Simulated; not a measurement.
# CsPbCl3 (model cell, started as cubic perovskite with Pb in the octahedra): a soft mode frozen in

Wanted: the energy along a soft mode of CsPbCl3 (model cell, started as cubic perovskite with Pb in the octahedra) and the structure at the end.

Calculated with an electronic-structure code; DFT PBE, scalar-relativistic, plane waves, PAW; PAW set soft_1.

### 1. The structure

It takes space group Pm-3m (No. 221, cubic). Conventional cell: a = 5.735 Å, b = 5.735 Å, c = 5.735 Å, α = 90.00°, β = 90.00°, γ = 90.00°. Nearest to Cs lie 12 Cl at 4.06 Å. Pb has 6 Cl at 2.87 Å nearest. Nearest to Cl lie 2 Pb at 2.87 Å and 4 Cs at 4.06 Å. Farther neighbours and most contacts between anions are not listed.

### 2. Response at finite wavevector

The cell comes from relaxations at this level that are not shown. Stability and thermal properties need the whole zone. Linear response on a 2×2×2 q mesh gives force constants as far as a supercell of that size would, and the tensors from the zone-centre run are typed in so that the long-range dipole term is interpolated apart.

Contents of input.yaml:

```yaml
crystal:
  lattice:
    - [5.7354216158, 0.0, 0.0]
    - [0.0, 5.7354216158, 0.0]
    - [0.0, 0.0, 5.7354216158]
  atoms:
    - { symbol: Cs, position: [0.0, 0.0, 0.0] }
    - { symbol: Pb, position: [0.5, 0.5, 0.5] }
    - { symbol: Cl, position: [0.5, 0.5, 0.0] }
    - { symbol: Cl, position: [0.5, 0.0, 0.5] }
    - { symbol: Cl, position: [0.0, 0.5, 0.5] }
kpoints:
  mp_grid: { grid: [8, 8, 8] }
hamiltonian:
  xc: pbe
  pseudopotentials: { kind: paw, paw: { folder: soft_1 } }
scf:
  occupations: { method: fixed }
output:
  eigenvalues: true
phonons:
  method: dfpt
  qmesh: [2, 2, 2]
  temperatures: { t_max: 1000, t_step: 50 }
  qpath:
    path:
      - [[0.0, 0.0, 0.0], [0.0, 0.5, 0.0], [0.5, 0.5, 0.0], [0.0, 0.0, 0.0], [0.5, 0.5, 0.5], [0.0, 0.5, 0.0]]
      - [[0.5, 0.5, 0.5], [0.5, 0.5, 0.0]]
    npoints: 10
  non_analytic_term:
    high_frequency_dielectric_tensor: [[3.6896, 0.0, 0.0], [0.0, 3.6896, 0.0], [0.0, 0.0, 3.6896]]
    born_effective_charges:
      - { species: Cs, tensor: [[1.3071, 0.0, 0.0], [0.0, 1.3071, 0.0], [0.0, 0.0, 1.3071]] }
      - { species: Pb, tensor: [[3.8629, 0.0, 0.0], [0.0, 3.8629, 0.0], [0.0, 0.0, 3.8629]] }
      - { species: Cl, tensor: [[-0.7444, 0.0, 0.0], [0.0, -0.7444, 0.0], [0.0, 0.0, -3.6812]] }
      - { species: Cl, tensor: [[-0.7444, 0.0, 0.0], [0.0, -3.6812, 0.0], [0.0, 0.0, -0.7444]] }
      - { species: Cl, tensor: [[-3.6812, 0.0, 0.0], [0.0, -0.7444, 0.0], [0.0, 0.0, -0.7444]] }
    source: "zone-centre run at this cell"
```

On the command line:

```sh
$ dft run input.yaml --threads 8 --pin off --max-ram 16384MiB --backend cpu --events-out ev --progress --plain --runs-dir out
```

Numbers of over 12 decimals in the logs are rounded to 6 here.

Output:

```text
Engine: dft, aarch64-unknown-linux-gnu
Pseudopotentials: kind: paw
Pseudopotential: Cs, paw, valence charge 9, recommended cutoff 420 eV (normal), soft_1/Cs.paw
Pseudopotential: Pb, paw, valence charge 14, recommended cutoff 420 eV (normal), soft_1/Pb.paw
Pseudopotential: Cl, paw, valence charge 7, recommended cutoff 420 eV (normal), soft_1/Cl.paw
Functional definition: PBE
  parameter kappa = 0.804
  parameter beta = 0.066725
  exchange = pbe_x(kappa = kappa, mu = beta*pi^2/3)
  correlation = pbe_c(beta = beta)
Crystal: 5 atoms, lattice volume = 188.667 Å³
Basis set: ecut = 420 eV, 3743 PW (Γ), exchange–correlation on 80×80×80 points (8 copies of the dense FFT grid, shifted against one another)
Bands: 27, of which v1, the nominal top of the filled ones, is band 22 counted from 1 (21 counted from 0)
Symmetry: 48 space group operations
k-points: 35 of 512
Non-local potential: Cs, projectors of the file, l = 0: 3, l = 1: 2, l = 2: 2, l = 3: 2
Non-local potential: Pb, projectors of the file, l = 0: 2, l = 1: 2, l = 2: 2, l = 3: 1
Non-local potential: Cl, projectors of the file, l = 0: 2, l = 1: 2, l = 2: 1
PAW form: soft (Blöchl's): semilocal exchange-correlation on the pseudo side does not see the compensation charge
PAW one-centre angular grid: Cs, 194 points (default); XC on 64 Gauss nodes
PAW one-centre angular grid: Pb, 590 points (default); XC on 64 Gauss nodes
PAW one-centre angular grid: Cl, 110 points (default); XC on 64 Gauss nodes
Initial density: superposition of atomic densities (chi_scale 0.1, normalization cell, long waves kept (reshape's long-wave potential 0.01 eV rms))
Initial wavefunctions: pseudopotential atomic-orbital guess
Functional: x = pbe(κ = 0.804, μ = 0.219515), c = pbe(β = 0.066725)
SCF iter   1: F=—  HF=-20826.903782 eV  |F-HF|=—  |Δ(HF+E_count)|=         —  Δρ=2.21e-2  dr2=2.04e0  ethr=3.10e-3  ⟨swp⟩=5.0  Hψ=3973  notcnv=0  defer=68
preconditioner: auto → Resta (q_TF=auto, 2.141 Å⁻¹)  ε∞=2.9  [insulator: Δε(μ)=1.959 eV  Ē_g=12.604 eV  n_scr=26 (ndim 8)  ℏωp=17.5 eV  f_vac=0.021  ε∞_Penn≈2.9]
SCF iter   2: F=—  HF=-20826.227004 eV  |F-HF|=—  |Δ(HF+E_count)|=   6.77e-1  Δρ=1.10e-2  dr2=7.02e-1  ethr=3.10e-3  ⟨swp⟩=2.6  Hψ=1402  notcnv=0  defer=72
SCF iter   3: F=—  HF=-20825.913181 eV  |F-HF|=—  |Δ(HF+E_count)|=   3.14e-1  Δρ=3.28e-3  dr2=3.68e-2  ethr=1.59e-3  ⟨swp⟩=3.8  Hψ=2367  notcnv=0  defer=95
SCF iter   4: F=—  HF=-20825.904984 eV  |F-HF|=—  |Δ(HF+E_count)|=   8.20e-3  Δρ=1.20e-3  dr2=3.98e-3  ethr=8.37e-5  ⟨swp⟩=2.8  Hψ=1730  notcnv=0  defer=99
SCF iter   5: F=—  HF=-20825.905936 eV  |F-HF|=—  |Δ(HF+E_count)|=   9.53e-4  Δρ=2.16e-4  dr2=8.35e-5  ethr=9.06e-6  ⟨swp⟩=3.1  Hψ=1894  notcnv=0  defer=101
SCF iter   6: F=—  HF=-20825.906037 eV  |F-HF|=—  |Δ(HF+E_count)|=   1.01e-4  Δρ=4.75e-5  dr2=5.50e-6  ethr=1.90e-7  ⟨swp⟩=2.0  Hψ=1672  notcnv=0  defer=102
SCF iter   7: F=—  HF=-20825.906041 eV  |F-HF|=—  |Δ(HF+E_count)|=   4.25e-6  Δρ=1.21e-5  dr2=2.50e-7  ethr=1.25e-8  ⟨swp⟩=2.0  Hψ=1648  notcnv=0  defer=95
SCF iter   8: F=—  HF=-20825.906041 eV  |F-HF|=—  |Δ(HF+E_count)|=   7.20e-7  Δρ=2.53e-6  dr2=1.92e-8  ethr=5.68e-10  ⟨swp⟩=2.0  Hψ=1708  notcnv=0  defer=83
SCF iter   9: F=—  HF=-20825.906041 eV  |F-HF|=—  |Δ(HF+E_count)|=   6.34e-9  Δρ=3.31e-7  dr2=1.90e-10  ethr=4.37e-11  ⟨swp⟩=2.0  Hψ=1680  notcnv=0  defer=83
SCF iter  10: F=-20825.906041 eV  HF=-20825.906041 eV  |F-HF|=1.09e-11  |Δ(HF+E_count)|=  5.57e-10  Δρ=5.92e-8  dr2=6.47e-12  ethr=1.00e-12  ⟨swp⟩=14.2  Hψ=7359  notcnv=0
SCF 1 converged in 10 iterations: F = -20825.906041 eV  dr2 = 6.47e-12
  greatest PAW one-centre occupation: 0.983 electrons in one spin orbital (limit 2), on the Pb atom at site 1 (counted from 0), in its partial waves of l = 2
NSCF: frozen V_eff on 35 k-points
NSCF: frozen V_eff on 125 k-points
DFPT response loops at q = (0, 0, 0) (fractional): preconditioner auto → Resta (q_TF=auto, 2.141 Å⁻¹)  ε∞=5.2 (no band partly filled); β = 1.00, the filter's whole step (`scf.mixing.beta` (0.50) is not read by the response loops at its default; to damp them type it under 1.00, their step now; it binds the ground state too); Broyden in place of MSR1
NSCF: frozen V_eff on 250 k-points
DFPT response loops at q = (0, 0, -0.5) (fractional): mixed as the last ones told, above
NSCF: frozen V_eff on 250 k-points
DFPT response loops at q = (0, -0.5, -0.5) (fractional): mixed as the last ones told, above
NSCF: frozen V_eff on 250 k-points
DFPT response loops at q = (-0.5, -0.5, -0.5) (fractional): mixed as the last ones told, above
SCF converged after 10 iterations
Free energy (F): -20825.906041 eV
Harris-Foulkes:  -20825.906041 eV  (|F-HF|=1.09e-11)
Internal energy: -20825.906041 eV  (E = F + TS)
E sigma→0 (E₀):  -20825.906041 eV
Fermi energy:    3.143471 eV
--- Per-component energies (eV) ---
  E_band       = -257.857613
  E_kinetic    = 892.072936
  E_local      = -2687.966094  (includes V_loc(G=0)·N_el)
  E_nonlocal   = 421.484626
  E_hartree    = 1011.125658
  E_xc         = -709.459765
  E_vxc        = -626.651097  (∫ρ·V_xc dr)
  E_paw        = -17427.089374  (= ΣΔE_a)
  E_vpaw       = -279.049516  (= ΣTr[D̂ρ^β])
  E_aug_tail   = 0.000319  (compensation charges beyond the density's cutoff)
  E_ewald      = -2326.074348
  E_smearing   = -0.000000  (= −TS)
  E_closure    = 0.000000  (closes the sum)
  Σ components = -20825.906041   (vs F -20825.906041, Δ=0.00e0)
--- Band table (eV; the first three rows and the last of 35) ---
  k-point 0: bands = [... 18 lower, 1.0305, 1.1073, 1.1073, 1.1073, 6.8208, 7.8958, 7.8958, 8.7736, ... 1 higher]
  k-point 1: bands = [... 18 lower, 1.0177, 1.0940, 1.0940, 1.1024, 6.9546, 7.9847, 7.9960, 8.7417, ... 1 higher]
  k-point 2: bands = [... 18 lower, 0.9848, 1.0637, 1.0637, 1.1538, 7.2311, 7.9039, 8.2592, 8.3225, ... 1 higher]
  k-point 34: bands = [... 18 lower, 1.4047, 1.4047, 1.4047, 3.1435, 5.3627, 5.3627, 5.3627, 8.5749, ... 1 higher]
--- Phonons (Γ-DFPT): 4 representative perturbations + reference (Σ response iterations 15) ---
  ASR residual: 5.794e-5 → 0.000e0 eV/Å²; symmetrization residual: 3.453e-5 eV/Å²
  ASR residual per site (eV/Å²): 5.79e-5 3.43e-5 4.58e-5 4.58e-5 4.58e-5
  Γ frequencies (cm⁻¹): -10.11 -10.11 -10.11 0.00 0.00 0.00 30.78 30.78 30.78 56.73 56.73 56.73 111.45 111.45 111.45
--- Phonons (arbitrary-q DFPT): 4 irreducible q on the 2×2×2 mesh ---
  q = [0.0000, 0.0000, 0.0000] (star 1, of the zone-centre solve; hermiticity 4.04e-5, symmetrization 1.20e-11): -10.11 -10.11 -10.11 -0.00 0.00 0.00 30.78 30.78 30.78 56.73 56.73 56.73 111.45 111.45 111.45
  q = [0.0000, 0.0000, -0.5000] (star 3, 9 solved perturbations in 975 linear systems a pass and spin channel, the states on 125 of 512 k-point pairs; hermiticity 5.17e-6, symmetrization 3.52e-8): 5.23 5.23 17.32 17.32 39.06 41.02 47.62 47.62 49.58 49.58 53.23 107.55 111.12 111.12 230.76
  q = [0.0000, -0.5000, -0.5000] (star 3, 9 solved perturbations in 975 linear systems a pass and spin channel, the states on 125 of 512 k-point pairs; hermiticity 4.47e-6, symmetrization 1.17e-7): -43.24 -5.82 -5.82 12.79 37.09 46.47 46.47 47.03 47.03 90.90 97.29 97.29 110.76 197.80 240.99
  q = [-0.5000, -0.5000, -0.5000] (star 1, 4 solved perturbations in 350 linear systems a pass and spin channel, the states on 125 of 512 k-point pairs; hermiticity 5.17e-7, symmetrization 4.10e-9): -43.75 -43.75 -43.75 11.83 11.83 11.83 84.02 84.02 84.02 91.70 91.70 91.70 197.48 197.48 247.99
  sum rule: each row above includes the acoustic sum rule's correction from the zone centre's row sums; it moved no ω² by more than (0.59 cm⁻¹)²
  mesh force constants: q→R imaginary residual 7.73e-18; ASR residual 5.794e-5 → 0.000e0 eV/Å²; symmetrization residual 2.665e-15 eV/Å²
  interpolated dispersion: 63 rows × 15 modes
  density of states and harmonic sums: on the 12×12×12 q-mesh, interpolated from the force constants of a 2×2×2 supercell (with the dipole–dipole term of supplied tensors)
  largest difference from the sums on the solved wave vectors: F 7.33e-2 eV, S 1.03e-4 and C_V 2.95e-5 eV/K
  zero-point energy: 0.062521 eV/cell   skipped modes (ω ≤ 0): 170, of them read as no rigid motion or as one in doubt: 167 (1.906e0 modes/cell left out, lowest -43.75 cm⁻¹)   left out of the sums: 1.27e-1 of the cell's modes: C_V's classical limit lies that fraction below 3 k_B per atom; for a crystal, a wire or a layer, F and S can be off by more, and a phonons.interpolated_qmesh denser along its periods is the remedy for the sampling
```

Run time: 3.3 min. Hardware: 8 threads of Arm Neoverse V1, shared host; peak memory 2 GiB; 26 min of CPU time.

Numbers from this step:

```
gap on the k-mesh                                       : 2.219 eV
volume per atom                                         : 37.73 Å³
sum-rule residual before enforcement                    : 5.79e-5 eV/Å²
lowest frequency on the path                            : -43.75 cm⁻¹
point group                                             : m-3m
highest frequency on the path or at a solved wavevector : 248 cm⁻¹
highest optical mode at the zone centre (no LO-TO term) : 111.5 cm⁻¹
lowest optical zone-centre mode                         : -10.11 cm⁻¹
lowest mode on the q mesh (acoustic modes at Γ apart)   : -43.75 cm⁻¹
```

Frequencies (cm⁻¹) solved at each irreducible wavevector; negative means imaginary. Frequencies by wavevector, by row:

```tsv
q in reciprocal lattice units	star	mode 1	mode 2	mode 3	mode 4	mode 13	mode 14	mode 15
0 0 0	1	-10.1	-10.1	-10.1	0	111.5	111.5	111.5
0 0 -0.5	3	5.2	5.2	17.3	17.3	111.1	111.1	230.8
0 -0.5 -0.5	3	-43.2	-5.8	-5.8	12.8	110.8	197.8	241
-0.5 -0.5 -0.5	1	-43.8	-43.8	-43.8	11.8	197.5	197.5	248
```

Interpolated from a 2×2×2 q mesh, with the LO-TO term (at Γ the limit along the path; where Γ stands inside the path, tables give the limit on arrival). The phonon branches at the labelled points (cm⁻¹):

```tsv
point	branch 1	branch 2	branch 3	branch 4	branch 12	branch 13	branch 14	branch 15
Γ	-10	-10	0	0	64	112	112	215
halfway	-6	-6	14	14	88	111	111	222
X	5	5	17	17	108	111	111	231
halfway	-28	7	10	21	104	111	166	232
M	-43	-6	-6	13	97	111	198	241
halfway	-17	6	12	22	89	111	154	220
Γ	-10	-10	0	0	64	112	112	215
halfway	-20	-13	-13	17	89	156	156	219
R	-44	-44	-44	12	92	198	198	248
halfway	-31	-26	-12	12	101	158	172	234
X	5	5	17	17	108	111	111	231
jump to R	-44	-44	-44	12	92	198	198	248
halfway	-44	-29	-29	13	96	164	198	242
M	-43	-6	-6	13	97	111	198	241
```

Symmetry leaves 4 wavevectors to solve. The lowest mode among them, the acoustic zeros apart, lies at q = (-0.5, -0.5, -0.5) and is imaginary, 43.8i cm⁻¹, so the energy falls along it.

### 3. The mode frozen in, largest atomic shift 0 Å

The mode followed lies at q = (-0.5, -0.5, -0.5) with frequency 43.7i cm⁻¹ and is 3-fold degenerate, the softest among the wavevectors solved. At small amplitude the distorted cell has space group no. 74 by a symmetry search on the positions. The undistorted cell that holds it gives the zero of energy on the same k mesh.

System of this step: CsPbCl3 (model cell, started as cubic perovskite with Pb in the octahedra). The structure is cubic, space group Pm-3m (No. 221). The conventional cell has a = 5.735 Å, b = 5.735 Å, c = 5.735 Å, α = 90.00°, β = 90.00°, γ = 90.00°. Nearest to Cs lie 12 Cl at 4.06 Å. Nearest to Pb lie 6 Cl at 2.87 Å. Cl has 2 Pb at 2.87 Å and 4 Cs at 4.06 Å nearest. Farther neighbours and most contacts between anions are not listed.

Contents of input.yaml:

```yaml
crystal:
  lattice:
    - [5.7354216158, 5.7354216158, 0.0]
    - [5.7354216158, 0.0, 5.7354216158]
    - [5.7354216158, 0.0, -5.7354216158]
  atoms:
    - { symbol: Cs, position: [0.0, 0.0, 0.0] }
    - { symbol: Cs, position: [0.0, 0.5, 0.5] }
    - { symbol: Pb, position: [0.5, 0.25, 0.75] }
    - { symbol: Pb, position: [0.5, 0.75, 0.25] }
    - { symbol: Cl, position: [0.5, 0.0, 0.0] }
    - { symbol: Cl, position: [0.5, 0.5, 0.5] }
    - { symbol: Cl, position: [0.0, 0.5, 0.0] }
    - { symbol: Cl, position: [0.0, 0.0, 0.5] }
    - { symbol: Cl, position: [0.5, 0.0, 0.5] }
    - { symbol: Cl, position: [0.5, 0.5, 0.0] }
kpoints:
  mp_grid: { grid: [6, 6, 6] }
hamiltonian:
  xc: pbe
  pseudopotentials: { kind: paw, paw: { folder: soft_1 } }
scf:
  occupations: { method: gaussian, width: 0.02 }
output:
  forces: true
  stress: true
  eigenvalues: true
```

Output:

```text
[...]
Crystal: 10 atoms, lattice volume = 377.334 Å³
Basis set: ecut = 420 eV, 7391 PW (Γ), exchange–correlation on 120×120×120 points (8 copies of the dense FFT grid, shifted against one another)
Bands: 54, of which v1, the nominal top of the filled ones, is band 44 counted from 1 (43 counted from 0)
Symmetry: 96 space group operations
[...]
k-points: 16 of 216
[...]
k-point 0: bands = [... 40 lower, 1.4046, 1.4046, 1.4046, 3.1434, 5.3627, 5.3627, 5.3627, 6.8207, ... 4 higher]
  k-point 1: bands = [... 40 lower, 1.3531, 1.3531, 1.3776, 2.7754, 5.6317, 5.6317, 5.7329, 6.9968, ... 4 higher]
  k-point 2: bands = [... 40 lower, 1.2647, 1.2647, 1.3053, 2.0460, 6.3111, 6.3111, 6.4888, 7.3853, ... 4 higher]
  k-point 15: bands = [... 40 lower, 1.1397, 1.3224, 1.7897, 2.1044, 5.9724, 6.1852, 6.6352, 7.9312, ... 4 higher]
[key lines of the parts left out:]
SCF converged after 8 iterations
Free energy (F): -41651.812250 eV
Fermi energy:    4.252957 eV
P = ⅓ Tr σ = -0.0033 GPa (-0.033 kbar)
```

Run time: 3.7 s. Hardware: 8 threads; peak memory 1.3 GiB.

Numbers from this step:

* pressure: -0.003321 GPa
* energy from the undistorted cell: 0 meV/atom

At this level the gap is 2.22 eV on the k-mesh of the self-consistent run, which can miss the band edges.

### 4. The mode frozen in, largest atomic shift 0.6 Å

The atoms are moved along the unstable eigenvector, the largest shift by 0.6 Å, with the cell fixed.

input.yaml, the sections that differ from step 3:

```yaml
crystal:
  lattice:
    - [5.7354216158, 5.7354216158, 0.0]
    - [5.7354216158, 0.0, 5.7354216158]
    - [5.7354216158, 0.0, -5.7354216158]
  atoms:
    - { symbol: Cs, position: [0.0, 0.0, 0.0] }
    - { symbol: Cs, position: [0.0, 0.5, 0.5] }
    - { symbol: Pb, position: [0.5, 0.25, 0.75] }
    - { symbol: Pb, position: [0.5, 0.75, 0.25] }
    - { symbol: Cl, position: [0.5739726034, -0.0739726034, -0.0739726034] }
    - { symbol: Cl, position: [0.4260273966, 0.5739726034, 0.5739726034] }
    - { symbol: Cl, position: [0.0, 0.4630136983, 0.0369863017] }
    - { symbol: Cl, position: [0.0, 0.0369863017, 0.4630136983] }
    - { symbol: Cl, position: [0.5, 0.0369863017, 0.4630136983] }
    - { symbol: Cl, position: [0.5, 0.4630136983, 0.0369863017] }
# kpoints, hamiltonian, scf, output: as in step 3
```

Output:

```text
[...]
Crystal: 10 atoms, lattice volume = 377.334 Å³
Basis set: ecut = 420 eV, 7391 PW (Γ), exchange–correlation on 120×120×120 points (8 copies of the dense FFT grid, shifted against one another)
Bands: 54, of which v1, the nominal top of the filled ones, is band 44 counted from 1 (43 counted from 0)
Symmetry: 8 space group operations
[...]
k-points: 46 of 216
[...]
k-point 0: bands = [... 40 lower, 1.2675, 1.2953, 1.2995, 2.7714, 5.2887, 5.3102, 5.3246, 6.9927, ... 4 higher]
  k-point 1: bands = [... 40 lower, 1.2545, 1.2712, 1.3011, 2.4728, 5.5180, 5.5453, 5.6058, 7.1597, ... 4 higher]
  k-point 2: bands = [... 40 lower, 1.2129, 1.2167, 1.2937, 1.8640, 6.0734, 6.1203, 6.2870, 7.4051, ... 4 higher]
  k-point 45: bands = [... 40 lower, 1.0876, 1.2135, 1.6697, 1.9039, 5.7851, 5.9300, 6.3485, 7.4744, ... 4 higher]
[key lines of the parts left out:]
SCF converged after 8 iterations
Free energy (F): -41651.893923 eV
Fermi energy:    4.030059 eV
P = ⅓ Tr σ = -0.3740 GPa (-3.740 kbar)
```

Run time: 9.7 s. Hardware: 8 threads; peak memory 1.6 GiB.

Numbers from this step:

| Property | Result |
| --- | --- |
| pressure | -0.3740 GPa |
| gap on the k-mesh | 2.517 eV |
| energy from the undistorted cell | -8.167 meV/atom |

The energy, extrapolated to zero smearing, is -8.17 meV/atom against the undistorted cell.

The run ends at a pressure of -0.37 GPa, with forces up to 0.097 eV/Å.

### 5. Energy along the mode, all amplitudes (two of the runs are shown above)

An imaginary frequency means negative curvature, so the energy should fall and then rise again as anharmonic terms take over.

This step gave:

```yaml
depth_at_the_lowest_point_sampled: 8.167 meV/atom
largest_atomic_shift_at_that_point: 0.6 Å
```

Energy from the parent against largest atomic shift:

```tsv
largest atomic shift (Å)	energy from the parent (meV/atom)
0.000	0
0.040	-0.08
0.080	-0.316
0.140	-0.948
0.220	-2.24
0.320	-4.32
0.450	-7.01
0.600	-8.17
```

Displacement at unit largest shift by atom:

```tsv
atom	x (Å)	y (Å)	z (Å)	size
Cs1	0.000	0.000	0.000	0.000
Cs2	0.000	0.000	0.000	0.000
Pb3	0.000	0.000	0.000	0.000
Pb4	0.000	0.000	0.000	0.000
Cl5	-0.707	0.707	0.000	1.000
Cl6	0.707	-0.707	0.000	1.000
Cl7	0.000	0.000	-0.707	0.707
Cl8	0.000	0.000	0.707	0.707
Cl9	0.000	0.000	0.707	0.707
Cl10	0.000	0.000	-0.707	0.707
```

The lowest of the steps tried is the last one, at 0.6 Å, 8.17 meV/atom below the parent; the bottom of the well need not coincide with a step.

(Continued in part 2 of 3.)

[Logs are printed without paths, hosts, clocks, repeated set-up lines and the standing remarks that a program may print on its own settings, such as how far it seeks lower states.]

[Hosts, paths, dates, database ids (printed as entryN), source tags and the programs' standing remarks are cut or masked in the printed files.]
